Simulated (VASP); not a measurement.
# GaSbH2 in VASP: a series of runs

The runs below take GaSbH2 through relaxation of the atoms, single point, with PBE+D3(BJ).

Program: VASP 6.6.1. These are calculated values, not measurements. Logs are shortened: lines on timing, memory, paths and dates and some standing lists are left out, and cuts for length are marked.

## Step 1: The slab as given

The cell holds a slab with vacuum, 4 atoms: a = 4.370 Å, b = 4.370 Å, c = 32.000 Å, α = 90.00°, β = 90.00°, γ = 120.00°.

The cell was built by a generator and needn't be a form met in nature.

## Step 2: Relaxation of the atoms, PBE+D3(BJ) (biaxial strain -0.020, atoms relaxed)

File INCAR:

```
SYSTEM = GaSbH2
PREC = Accurate ; ENCUT = 520
EDIFF = 1E-6 ; ISMEAR = 0
SIGMA = 0.02 ; LREAL = .False.
LASPH = .True. ; NELM = 100
ALGO = Normal ; ISIF = 2
LWAVE = .False. ; LCHARG = .False.
LDIPOL = .True. ; IDIPOL = 3
DIPOL = 0.5 0.5 0.499 ; GGA = PE
IVDW = 12 ; IBRION = 2
NSW = 60 ; EDIFFG = -0.01
```

File KPOINTS:

```
regular mesh
0
Gamma
  9 9 1
  0 0 0
```

File POSCAR:

```
GaSbH2
1.0
    4.2828576600      0.0000000000      0.0000000000
   -2.1414288300      3.7090635344      0.0000000000
    0.0000000000      0.0000000000     32.0000000000
Ga Sb H
1 1 2
Direct
    0.3333333333      0.6666666667      0.5127250611
    0.6666666667      0.3333333333      0.4868942448
    0.3333333333      0.6666666667      0.5616060360
    0.6666666667      0.3333333333      0.4334621580
```

Potentials or basis: VASP PAW PBE potentials, release 64 (Ga_d, Sb, H).

Command:

```bash
$ cat potpaw_PBE.64/Ga_d/POTCAR potpaw_PBE.64/Sb/POTCAR potpaw_PBE.64/H/POTCAR > POTCAR
$ mpirun -np 1 vasp_std > vasp.out
```

OUTCAR:

```text
SYSTEM = GaSbH2
   PREC = Accurate
   ENCUT = 520
   EDIFF = 1E-6
   ISMEAR = 0
   LREAL = .False.
   LASPH = .True.
   NELM = 100
   ISIF = 2
   GGA = PE
   IVDW = 12
   IBRION = 2
   NSW = 60
   EDIFFG = -0.01
 IVDW          = 12

 ion  position               nearest neighbor table
   1  0.333  0.667  0.513-   3 1.56   2 2.61   2 2.61   2 2.61
   2  0.667  0.333  0.487-   4 1.71   1 2.61   1 2.61   1 2.61
   3  0.333  0.667  0.562-   1 1.56
   4  0.667  0.333  0.433-   2 1.71

  LATTYP: Found a hexagonal cell.
 ALAT       =     4.2828576600
 C/A-ratio  =     7.4716468630

  Lattice vectors:

 A1 = (   4.2828576600,   0.0000000000,   0.0000000000)
 A2 = (  -2.1414288300,   3.7090635344,   0.0000000000)
 A3 = (   0.0000000000,   0.0000000000,  32.0000000000)

Analysis of symmetry for initial positions (statically):
=====================================================================
 Subroutine PRICEL returns:
 Original cell was already a primitive cell.

 Routine SETGRP: Setting up the symmetry group for a
 hexagonal supercell.

 Subroutine GETGRP returns: Found  6 space group operations
 (whereof  6 operations were pure point group operations)
 out of a pool of 24 trial point group operations.

The static configuration has the point symmetry C_3v.

Analysis of symmetry for dynamics (positions and initial velocities):
=====================================================================
 Subroutine PRICEL returns:
 Original cell was already a primitive cell.

 Routine SETGRP: Setting up the symmetry group for a
 hexagonal supercell.

 Subroutine GETGRP returns: Found  6 space group operations
 (whereof  6 operations were pure point group operations)
 out of a pool of 24 trial point group operations.

The dynamic configuration has the point symmetry C_3v.

 Subroutine INISYM returns: Found  6 space group operations
 (whereof  6 operations are pure point group operations),
 and found     1 'primitive' translations

----------------------------------------------------------------------------------------

                                     Primitive cell

  volume of cell :     508.3325

  direct lattice vectors                    reciprocal lattice vectors
     4.282857660  0.000000000  0.000000000     0.233488964  0.134804916  0.000000000
    -2.141428830  3.709063534  0.000000000     0.000000000  0.269609833  0.000000000
     0.000000000  0.000000000 32.000000000     0.000000000  0.000000000  0.031250000

  length of vectors
     4.282857660  4.282857660 32.000000000     0.269609833  0.269609833  0.031250000

  position of ions in fractional coordinates (direct lattice)
     0.333333333  0.666666667  0.512725061
     0.666666667  0.333333333  0.486894245
     0.333333333  0.666666667  0.561606036
     0.666666667  0.333333333  0.433462158

  ion indices of the primitive-cell ions
   primitive index   ion index
                 1           1
                 2           2
                 3           3
                 4           4

----------------------------------------------------------------------------------------

 KPOINTS: regular mesh

Automatic generation of k-mesh.
 Grid dimensions read from file:
 generate k-points for:    9    9    1

 Generating k-lattice:

  Cartesian coordinates                     Fractional coordinates (reciprocal lattice)
     0.025943218  0.014978324  0.000000000     0.111111111  0.000000000  0.000000000
     0.000000000  0.029956648  0.000000000     0.000000000  0.111111111  0.000000000
     0.000000000  0.000000000  0.031250000     0.000000000  0.000000000  1.000000000

  Length of vectors
     0.029956648  0.029956648  0.031250000

  Shift w.r.t. Gamma in fractional coordinates (k-lattice)
     0.000000000  0.000000000  0.000000000

 Subroutine IBZKPT returns following result:
 ===========================================

 Found     12 irreducible k-points:

 Following reciprocal coordinates:
            Coordinates               Weight
  0.000000  0.000000  0.000000      1.000000
  0.111111  0.000000  0.000000      6.000000
  0.222222  0.000000  0.000000      6.000000
  0.333333  0.000000  0.000000      6.000000
  0.444444  0.000000  0.000000      6.000000
  0.111111  0.111111  0.000000      6.000000
  0.222222  0.111111  0.000000     12.000000
  0.333333  0.111111  0.000000     12.000000
  0.444444  0.111111  0.000000      6.000000
  0.222222  0.222222  0.000000      6.000000
  0.333333  0.222222  0.000000     12.000000
  0.333333  0.333333  0.000000      2.000000
   k-points           NKPTS =     12   k-points in BZ     NKDIM =     12   number of bands    NBANDS=     14
   number of dos      NEDOS =    301   number of ions     NIONS =      4
   total plane-waves  NPLWV = 245760
   dimension x,y,z NGX =    32 NGY =   32 NGZ =  240
   dimension x,y,z NGXF=    64 NGYF=   64 NGZF=  480
   ions per type =               1   1   2
   NGX,Y,Z   is equivalent  to a cutoff of  12.42, 12.42, 12.47 a.u.
   NGXF,Y,Z  is equivalent  to a cutoff of  24.84, 24.84, 24.94 a.u.
 SYSTEM =  GaSbH2
   PREC   = accura    normal or accurate (medium, high low for compatibility)
   ISTART =      0    job   : 0-new  1-cont  2-samecut
   ICHARG =      2    charge: 1-file 2-atom 10-const
   ISPIN  =      1    spin polarized calculation?
   LNONCOLLINEAR =      F non collinear calculations
   LSORBIT =      F    spin-orbit coupling
   LASPH  =      T    aspherical Exc in radial PAW
   ENCUT  =  520.0 eV  38.22 Ry    6.18 a.u.   7.96  7.96 59.50*2*pi/ulx,y,z
   NELM   =    100;   NELMIN=  2; NELMDL= -5     # of ELM steps
   EDIFF  = 0.1E-05   stopping-criterion for ELM
   LREAL  =      F    real-space projection
   EDIFFG = -.1E-01   stopping-criterion for IOM
   NSW    =     60    number of steps for IOM
   IBRION =      2    ionic relax: 0-MD 1-quasi-New 2-CG
   NFREE  =      1    steps in history (QN), initial steepest desc. (CG)
   ISIF   =      2    stress and relaxation
   ISYM   =      2    0-nonsym 1-usesym 2-fastsym
   POTIM  = 0.5000    time-step for ionic-motion
   TEBEG  =    0.0;   TEEND  =   0.0 temperature during run
   PSTRESS=    0.0 pullay stress
   NELECT =      20.0000    total number of electrons
   NUPDOWN=      -1.0000    fix difference up-down
   EMIN   =  10.00;   EMAX   =-10.00  energy-range for DOS
   EFERMI =   0.00;   METHOD = LEGACY
   ISMEAR =     0;   SIGMA  =   0.02  broadening in eV -4-tet -1-fermi 0-gaus
   EFERMI_NEDOS =   21; number of points for ismear=-14 and -15
   IALGO  =     38    algorithm
   IMIX   =      4    mixing-type and parameters
     AMIX     =   0.40;   BMIX     =  1.00
     AMIX_MAG =   1.60;   BMIX_MAG =  1.00
  volume/ion in A,a.u.               =     127.08       857.60
  Fermi-wavevector in a.u.,A,eV,Ry     =   0.556804  1.052207  4.218221  0.310030
  Thomas-Fermi vector in A             =   1.591128
   LORBIT       =      0    0 simple, 1 ext, 2 COOP (PROOUT), +10 PAW based schemes
   GGA     = PE    functional components
   LHFCALC =     F    Hartree Fock is set to
   AEXX    =    0.0000 exact exchange contribution
   IVDW    =    12    specifies the selected vdW correction
   LEPSILON=     F    determine dielectric tensor
   LRPA    =     F    only Hartree local field effects (RPA)
 conjugate gradient relaxation of ions
 non-spin polarized calculation
 Gauss-broadening in eV      SIGMA  =   0.02
  energy-cutoff  :      520.00
  volume of cell :      508.33
 maximum number of plane-waves:     13758
 NGX is ok and might be reduce to    32
   NGX = 15   NGY = 15   NGZ =119

 dipolmoment           0.000000      0.000000     -0.000001 electrons x Angstroem

--------------------------------------- Ionic step        1  -------------------------------------------

 number of electron      20.0000008 magnetization

 Free energy of the ion-electron system (eV)
  ---------------------------------------------------
  ext. energy  EPLUGINS =         0.00000000
  ---------------------------------------------------
  free energy    TOTEN  =       -13.30402577 eV

  energy without entropy =      -13.30402577  energy(sigma->0) =      -13.30402577

------------------------ aborting loop because EDIFF is reached ----------------------------------------

 Edisp (eV)   -0.38635

 E8    (eV) :    -0.1767

  FORCE on cell =-STRESS in cart. coord.  units (eV):
  Direction    XX          YY          ZZ          XY          YZ          ZX
  --------------------------------------------------------------------------------------
  -------------------------------------------------------------------------------------
  Total       1.16009     1.16009     0.24373     0.00000     0.00000    -0.00000
  in kB       3.65641     3.65641     0.76818     0.00000     0.00000    -0.00000
  external pressure =        2.69 kB  Pullay stress =        0.00 kB
[... 275 lines left out ...]
  energy  without entropy=      -13.6948667960  energy(sigma->0) =      -13.69486680

--------------------------------------- Ionic step        8  -------------------------------------------

 number of electron      20.0000003 magnetization

 dipolmoment           0.000000      0.000000      0.078304 electrons x Angstroem

 Free energy of the ion-electron system (eV)
  ---------------------------------------------------
  ext. energy  EPLUGINS =         0.00000000
  ---------------------------------------------------
  free energy    TOTEN  =       -13.30990631 eV

  energy without entropy =      -13.30990631  energy(sigma->0) =      -13.30990631

 E-fermi :  -3.6737     XC(G=0):  -1.5977

 val. band max:       -3.7945124321   @ k =   0.0000   0.0000   0.0000
 cond. band min:      -2.3008671401   @ k =   0.0000   0.0000   0.0000
 fundamental gap:      1.4936452919
 Fermi energy:        -3.6737220394

 k-point     1 :       0.0000    0.0000    0.0000
  band No.  band energies     occupation
      1     -18.1508      2.00000
      2     -18.1508      2.00000
      3     -18.1397      2.00000
      4     -18.0277      2.00000
      5     -18.0277      2.00000
      6     -14.3818      2.00000
      7      -9.4937      2.00000
      8      -6.2336      2.00000
      9      -3.7945      2.00000
     10      -3.7945      2.00000
     11      -2.3009      0.00000
     12      -0.5481      0.00000
     13       0.3418      0.00000
     14       0.3418      0.00000
[... 172 lines left out ...]
  band No.  band energies     occupation
      1     -18.1804      2.00000
      2     -18.1310      2.00000
      3     -18.1166      2.00000
      4     -18.0389      2.00000
      5     -18.0366      2.00000
      6     -12.8618      2.00000
      7     -10.2270      2.00000
      8      -7.4380      2.00000
      9      -6.7415      2.00000
     10      -6.0410      2.00000
     11      -0.1767      0.00000
     12       0.2299      0.00000
     13       0.6113      0.00000
     14       2.4813      0.00000

------------------------ aborting loop because EDIFF is reached ----------------------------------------

 vacuum level on the upper side and lower side of the slab       (xc-potential included)         0.335        -0.545

 Edisp (eV)   -0.38502

 E8    (eV) :    -0.1762

  FORCE on cell =-STRESS in cart. coord.  units (eV):
  Direction    XX          YY          ZZ          XY          YZ          ZX
  --------------------------------------------------------------------------------------
  -------------------------------------------------------------------------------------
  Total       0.93144     0.93144    -0.03175    -0.00000     0.00000     0.00000
  in kB       2.93575     2.93575    -0.10008    -0.00000     0.00000     0.00000
  external pressure =        1.92 kB  Pullay stress =        0.00 kB
[... 19 lines left out ...]
  FREE ENERGIE OF THE ION-ELECTRON SYSTEM (eV)
  ---------------------------------------------------
  free  energy   TOTEN  =       -13.6949257287 eV

  energy  without entropy=      -13.6949257287  energy(sigma->0) =      -13.69492573

 reached required accuracy - stopping structural energy minimisation

 vacuum level on the upper side and lower side of the slab         1.465         0.575
```

Run time: 5.9 min. Hardware: 1 thread of Intel Xeon Platinum 8488C (Sapphire Rapids), shared host; peak memory 0.66 GiB.

What came out:

```
Free energy                : -13.6949 eV
Energy gained by relaxing  : 1.1 meV/atom
Ionic steps                : 8
Band gap on the k mesh     : 1.49 eV, direct
Dispersion energy per atom : -0.096 eV
```

Step by step:
```
step  energy change (eV)  largest force (eV/Å)  pressure (GPa)
   1              0.0000                0.2421            0.27
   2             -0.0021                0.1356            0.27
   3             -0.0021                0.1497            0.27
   4             -0.0034                0.1043            0.25
   5             -0.0044                0.0438            0.21
   6             -0.0045                0.0468            0.19
   7             -0.0045                0.0421            0.20
   8             -0.0046                0.0011            0.19
```

Final structure:
```
Ga Sb H
1.0
     4.28286    0.00000    0.00000
    -2.14143    3.70906    0.00000
     0.00000    0.00000   32.00000
Ga Sb H
1 1 2
Cartesian
  0.0000 2.4727 16.4303
  2.1414 1.2364 15.5625
  0.0000 2.4727 17.9900
  2.1414 1.2364 13.8473
```

Caveat: spin-orbit coupling is left out, which moves the levels of the heavy elements.

## Step 3: Single point, PBE+D3(BJ)

File INCAR:

```
PREC = Accurate ; ENCUT = 520
EDIFF = 1E-6 ; ISMEAR = 0
SIGMA = 0.02 ; LREAL = F
LASPH = T ; NELM = 100
ALGO = Fast ; ISIF = 2
LWAVE = F ; LCHARG = F
LDIPOL = T ; IDIPOL = 3
DIPOL = 0.5 0.5 0.499 ; GGA = PE
IVDW = 12 ; NBANDS = 18
```

File KPOINTS:

```
regular mesh
0
Gamma
  9 9 1
```

POSCAR, as its differences from that of step 2:

```diff
@@ -2,4 +2,4 @@
 1.0
-    4.2828576600      0.0000000000      0.0000000000
-   -2.1414288300      3.7090635344      0.0000000000
+    4.3702629184      0.0000000000      0.0000000000
+   -2.1851314592      3.7847587085      0.0000000000
     0.0000000000      0.0000000000     32.0000000000
```

Potentials or basis: VASP PAW PBE potentials, release 64 (Ga_d, Sb, H).

Command:

```bash
$ cat potpaw_PBE.64/Ga_d/POTCAR potpaw_PBE.64/Sb/POTCAR potpaw_PBE.64/H/POTCAR > POTCAR
$ mpirun -np 1 vasp_std > vasp.out
```

Wall time 8.3 min (1 thread of AMD EPYC 7R43 (Zen 3), shared host); peak memory 0.69 GiB.

Results (log left out):

```yaml
Free_energy: -13.7142 eV
Largest_force: 0.099 eV/Å
Band_gap_on_the_k_mesh: 1.26 eV, direct
Dispersion_energy_per_atom: -0.092 eV
```

Forces in eV/Å, atoms in the order of the input:
```
Ga   0.000  0.000  0.024
Sb   0.000  0.000  0.096
H    0.000  0.000 -0.022
H    0.000  0.000 -0.099
```

Levels at points of the mesh, in eV from the valence-band top:
```csv
k point,band 6,band 7,band 8,band 9,band 10,band 11,band 12,band 13,band 14,band 15
"(0.00, 0.00, 0.00)",-10.30,-5.46,-2.21,0.00,0.00,1.26,3.53,4.14,4.14,4.60
```

Caveat: spin-orbit coupling is left out, which moves the levels of the heavy elements.

## Step 4: Single point, PBE+D3(BJ)

This run uses another cell than the first one, of 125.86 Å³/atom, 0.951 times its volume.

File INCAR:

```
ALGO = Normal ; DIPOL = 0.5 0.5 0.499
EDIFF = 1E-6 ; ENCUT = 520
GGA = PE ; IDIPOL = 3
ISIF = 2 ; ISMEAR = 0
IVDW = 12 ; LASPH = T
LCHARG = F ; LDIPOL = T
LREAL = F ; LWAVE = F
NBANDS = 18 ; NELM = 100
PREC = Accurate ; SIGMA = 0.02
```

File KPOINTS:

```
k-points
0
Gamma
  9 9 1
```

File POSCAR:

```
GaSbH2
1.0
    4.2621300000      0.0000000000      0.0000000000
   -2.1310650000      3.6911128542      0.0000000000
    0.0000000000      0.0000000000     32.0000000000
Ga Sb H
1 1 2
Direct
    0.3333333333      0.6666666667      0.5135937500
    0.6666666667      0.3333333333      0.4864062500
    0.3333333333      0.6666666667      0.5614062500
    0.6666666667      0.3333333333      0.4332812500
```

Command:

```bash
$ cat potpaw_PBE.64/Ga_d/POTCAR potpaw_PBE.64/Sb/POTCAR potpaw_PBE.64/H/POTCAR > POTCAR
$ mpirun -np 1 vasp_std > vasp.out
```

It took 5.4 min on 1 thread of AMD EPYC 7R43 (Zen 3), shared host; peak memory 0.57 GiB.

It converged, with:

* Free energy: -13.6768 eV
* Largest force: 0.418 eV/Å
* Band gap on the k mesh: 1.55 eV, direct
* Dispersion energy per atom: -0.098 eV

Forces on the atoms (eV/Å):
```
Ga   0.000  0.000 -0.354
Sb   0.000  0.000  0.147
H    0.000  0.000  0.418
H    0.000  0.000 -0.210
```

Levels at points of the mesh, in eV from the valence-band top:
```tsv
k point	band 8	band 9	band 10	band 11	band 12	band 13
(0.00, 0.00, 0.00)	-2.51	0.00	0.00	1.55	3.27	4.14
```

Caveat: spin-orbit coupling is left out, which moves the levels of the heavy elements.

## Step 5: Summary

```tsv
task	cell	gap on the mesh (eV)	largest force (eV/Å)
relaxation of the atoms	atoms relaxed from: biaxial strain -0.020, atoms relaxed	1.49	-
single point	P3m1, 132.32 Å³/atom	1.26	0.10
single point	P3m1, 125.86 Å³/atom	1.55	0.42
```

Alike in all rows: level PBE+D3(BJ); potentials or basis VASP PAW PBE potentials, release 64 (Ga_d, Sb, H); no spin polarisation; k mesh 9 × 9 × 1; cutoff (eV) 520; smearing gaussian 0.02 eV.

Caveats: spin-orbit coupling is left out, which moves the levels of the heavy elements.

Total energies depend on the potentials used, so only differences within one code and one set of settings carry meaning.
